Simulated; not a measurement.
Theory: DFT PBE, scalar-relativistic, plane waves, PAW. Settings: cutoff 420 eV, Γ-centred meshes spaced at most about 0.3 Å⁻¹, and about 0.25 Å⁻¹ or finer for metals (2π included), Gaussian smearing. No spin polarisation.

Each guess is relaxed in cell and atoms at zero pressure, on a coarse mesh first where it starts far from rest and then on a converged one. The steps can't lower the symmetry of the start, but it can rise. Energies are static (0 K, no zero-point motion).

Two unrelaxed guesses for Si2Bi2S:

A.

```yaml
crystal:
  lattice:
    - [-2.22915, 2.22915, 5.63746]
    - [2.22915, -2.22915, 5.63746]
    - [2.22915, 2.22915, -5.63746]
  atoms:
    - { symbol: Si, position: [0.62789, 0.62789, 0.00000] }
    - { symbol: Si, position: [0.37211, 0.37211, 0.00000] }
    - { symbol: Bi, position: [0.75000, 0.25000, 0.50000] }
    - { symbol: Bi, position: [0.25000, 0.75000, 0.50000] }
    - { symbol: S, position: [0.00000, 0.00000, 0.00000] }
```

B.

```yaml
crystal:
  lattice:
    - [3.95964, 0.00000, 0.00000]
    - [-1.97982, 3.42915, 0.00000]
    - [0.00000, 0.00000, 9.50103]
  atoms:
    - { symbol: Si, position: [0.33333, 0.66667, 0.00000] }
    - { symbol: Si, position: [0.66667, 0.33333, 0.00000] }
    - { symbol: Bi, position: [0.33333, 0.66667, 0.50000] }
    - { symbol: Bi, position: [0.66667, 0.33333, 0.50000] }
    - { symbol: S, position: [0.00000, 0.00000, 0.00000] }
```

Question: Where do they end, and which end is lower?

Answer: A ends lower, by 121 meV/atom. A: I4/mmm at 22.4 Å³/atom → I4/mmm at 24.1 Å³/atom; B: P6/mmm at 25.8 Å³/atom → P6/mmm at 25.9 Å³/atom. Counting S or Si atoms around Bi (for each partner element, those within 1.25 times its shortest distance or 1.15 times the sum of covalent radii, where it is the nearest in units of that sum or under 1.3), the end of A has Bi 4 and the end of B has Bi 2. The end of A holds Si–Si pairs (shortest 2.32 Å); in the end of B the shortest Si–Si distance is 2.92 Å. End of A. Conventional cell: a = 5.247 Å, c = 8.764 Å. Around Si lie 1 Si at 2.32 Å, 4 Bi at 2.82 Å and 1 S at 3.22 Å; around Bi lie 4 Si at 2.82 Å and 4 S at 3.42 Å; S is surrounded by 2 Si at 3.22 Å and 8 Bi at 3.42 Å. End of B. Conventional cell: a = 5.060 Å, c = 5.843 Å. Around Si lie 3 Si at 2.92 Å, 3 S at 2.92 Å and 2 Bi at 2.92 Å; Bi has 3 Bi at 2.92 Å and 2 Si at 2.92 Å; around S lie 6 Si at 2.92 Å.

Ends held by symmetry can be saddle points. Neither end is the lowest form computed: that has space group P-3m1 (No. 164) and lies 218 meV/atom below the better end. Even the lowest of the cells shown lies +0.39 eV/atom against the elements. These runs have no spin–orbit coupling, which can matter for Bi. Some structure types and database cells were kept out of the candidates from the start, so a known form may be missing.
